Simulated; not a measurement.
# YbPb (CuAu type): zero-pressure volume and bulk modulus with PBE + D3(BJ)

An exercise on one series of results from a longer session: the logs are not shown, and one member is left open.

Program: an electronic-structure code. Level of theory: DFT PBE + D3(BJ), scalar-relativistic, plane waves, PAW. These are calculated values, not measurements.

1 further run of the same task is left out (set aside as unsound or not needed).

## The structure to begin with

The structure is tetragonal, space group P4/mmm (No. 123). The conventional cell has a = 3.548 Å, b = 3.548 Å, c = 4.563 Å, α = 90.00°, β = 90.00°, γ = 90.00°. Yb (site symmetry 4/mmm) has 8 Pb at 3.39 Å and 4 Yb at 3.55 Å as nearest neighbours. Pb (site symmetry 4/mmm) has 8 Yb at 3.39 Å and 4 Pb at 3.55 Å as nearest neighbours.

As a file:

```cif
data_structure
_symmetry_space_group_name_H-M 'P 1'
_symmetry_Int_Tables_number 1
_cell_length_a 3.5479
_cell_length_b 3.5479
_cell_length_c 4.5633
_cell_angle_alpha 90.000
_cell_angle_beta 90.000
_cell_angle_gamma 90.000
_cell_volume 57.44
loop_
_atom_site_label
_atom_site_type_symbol
_atom_site_fract_x
_atom_site_fract_y
_atom_site_fract_z
_atom_site_occupancy
Yb1 Yb 0.00000 0.00000 0.00000 1
Pb1 Pb 0.50000 0.50000 0.50000 1
```

At PBE, an earlier run found 0.77 GPa for this cell of 28.721 Å³/atom (8×8×6 mesh), a metal on this mesh.

The first run:

File input.yaml:

```yaml
crystal:
  lattice:
    - [3.5479387228, 0.0, 0.0]
    - [0.0, 3.5479387228, 0.0]
    - [0.0, 0.0, 4.5632663618]
  atoms:
    - { symbol: Yb, position: [0.0, 0.0, 0.0] }
    - { symbol: Pb, position: [0.5, 0.5, 0.5] }
basis:
  ecutwfc: 420
  ecutrho_ratio: 4
kpoints:
  mp_grid: { grid: [8, 8, 6] }
hamiltonian:
  xc: pbe
  dispersion: d3bj
scf:
  occupations: { method: gaussian, width: 0.05 }
output:
  forces: true
  stress: true
  eigenvalues: true
relax:
  f_tol: 0.02
  max_steps: 40
  cell: { stress_tol: 0.2, fix: [volume] }
```

Started as:

```console
dft run input.yaml --threads 4 --pin off --max-ram 6144MiB --backend cpu --events-out ev --progress --plain --runs-dir out
```

Steps of the session up to this table: At the given cell; Stepping to 28.415 Å³/atom; Stepping to 27.602 Å³/atom; Volume × 0.98 of the new zero; Volume × 1.02 of the new zero; Volume × 0.96 of the new zero; Volume × 1.04 of the new zero.

One of the session's tables, all rows but one given; the rest of the session is left out.

It belongs to the step «Energy and pressure against volume». 

```
volume (Å³/atom)  energy (meV/atom)  pressure (GPa)
          26.498               5.98            1.92
          27.050               1.32            0.89
          27.602               0.00           -0.02
          28.154                  ?               ?
          28.706               5.63           -1.59
```

**Question.** Estimate the row for volume (Å³/atom) = 28.154.

Worked estimate for «energy (meV/atom)». A straight line through the neighbours (27.602, 0.00) and (28.706, 5.63) gives 0.00 + (5.63 − 0.00) × (28.154 − 27.602) / (28.706 − 27.602) = 2.81; a parabola fitted to 3 rows on both sides gives 1.44.

The run gave: energy (meV/atom): 1.47; pressure (GPa): -0.85. In «energy (meV/atom)» the line misses by +1.34 and the parabola by -0.03.

Cost: 8 of the runs behind this (inputs of 2 atoms) took 1.9 to 3.8 s of wall time each (median 2.3 s), on 4 threads of Intel Xeon Platinum 8488C (Sapphire Rapids). Of these: PBE fixed-volume relaxation, 3.8 s. The hosts were shared with other jobs. The program was a development build.
